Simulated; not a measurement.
Pressure coefficients of CsCl

```
Cs Cl
1.0
     0.00000    3.91024    3.91024
     3.91024    0.00000    3.91024
     3.91024    3.91024    0.00000
Cs Cl
1 1
Direct
  0.00000 0.00000 0.00000
  0.25000 0.25000 0.25000
```

The structure comes from a relaxation in the same program, started in the zincblende type, and has space group F-43m. Whether it is a known phase or the ground state wasn't checked.

No spin–orbit coupling, which matters for the heavy atoms here.

All numbers below come from an electronic-structure code, DFT, PBE, all-electron LAPW, scalar-relativistic.

The runs use a Γ-centred 10×10×10 k mesh, Fermi–Dirac smearing of 0.03 eV, basis error target 1 meV/atom, no spin polarisation.

The cell is scaled evenly with fractional coordinates held. Semilocal gaps are too small, but their slopes carry over better.

| V/V(cell) | P (GPa) | gap on the k mesh (eV) |
| --- | --- | --- |
| 0.9800 | 0.18 | 4.355 |
| 1.0000 | 0.01 | 4.326 |
| 1.0200 | -0.15 | 4.297 |
| 1.0400 | -0.29 | 4.268 |

Q: From the rows at 0.9800 and 1.0200, what is the bulk modulus at the cell's volume?

A: B = −ΔP/Δln V = −[(-0.15) − (0.18)]/0.04001 = 8.2 GPa.

Q: What are the gap's volume deformation potential and pressure coefficient?

A: dEg/dln V = (4.297 − 4.355)/0.04001 = -1.45 eV, and dEg/dP = −(dEg/dln V)/B = 177 meV/GPa: pressure widens the gap.

Q: Predict the row at V/V(cell) = 0.9600. How far is a linear estimate of P off?

A: P = 0.38 GPa, gap 4.385 eV. The linear estimate P(cell) − B ln(V/V(cell)) = 0.34 GPa misses by 0.04 GPa, since the modulus grows under compression.

Time and hardware: 4 timed runs behind this (inputs of 2 atoms) took 14 to 28 s of wall time each, on one thread of Arm Neoverse V2. Launch command: `dft run input.yaml --threads 1 --pin off --max-ram 2048MiB --backend cpu --events-out ev --progress --plain --runs-dir out`. The hosts were shared with other jobs. The program was a development build.
